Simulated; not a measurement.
## Formation energy of LuTe, relaxed from a PbO-type start to space group Pm-3m (read at 0.02 Å)

The computed numbers are results of PBE, scalar-relativistic (no spin polarisation) in a plane-wave PAW code at 420 eV, Γ-centred 6×6×10 mesh, 0.05 eV Gaussian smearing; PAW files: the program's generated set soft_2.

This is a trial structure; measured cells of the compound in the Crystallography Open Database are in space group Fm-3m (rock salt).

The structure is tetragonal, space group P4/mmm (No. 123). Conventional cell: a = 3.734 Å, b = 3.734 Å, c = 3.721 Å, α = 90.00°, β = 90.00°, γ = 90.00°. Around Lu (site symmetry 4/mmm) lie 8 Te at 3.23 Å. Around Te (site symmetry 4/mmm) lie 8 Lu at 3.23 Å. (Shells end 15 % past the nearest neighbour.)

The elements were computed in their standard states with the same datasets, cutoff and functional. Absolute energies hang on the potentials; compare differences alone.

Energy of the relaxed cell (4 atoms, smearing extrapolated to zero): -43428.554 eV. Elements, in eV/atom: Lu -14732.426, Te -6979.958.

Problem. What is the formation energy?

Solution. [-43428.554 − (2 × -14732.426 + 2 × -6979.958)] / 4 = -0.95 eV/atom, or -91 kJ per mole of atoms.

The value is for 0 K, without zero-point energy. A negative value shows stability against the elements alone, not against other compounds or structures.

A formal count (Lu³⁺, Te²⁻) leaves 1 electron a formula unit beyond the anions' closed shells. It goes into the bands above the anion p states, which fits the metal found.

Spin–orbit coupling, which matters for such heavy elements, is left out.

Timing: the PBE single point behind this (4 atoms in its input) took 61 s of wall time on 2 threads of Arm Neoverse V2, with a peak memory of 0.75 GiB. Launch command: `dft run input.yaml --threads 2 --pin off --max-ram 2662MiB --backend cpu --events-out ev --progress --plain --runs-dir out`. The host was shared with other jobs. The program was a development build.
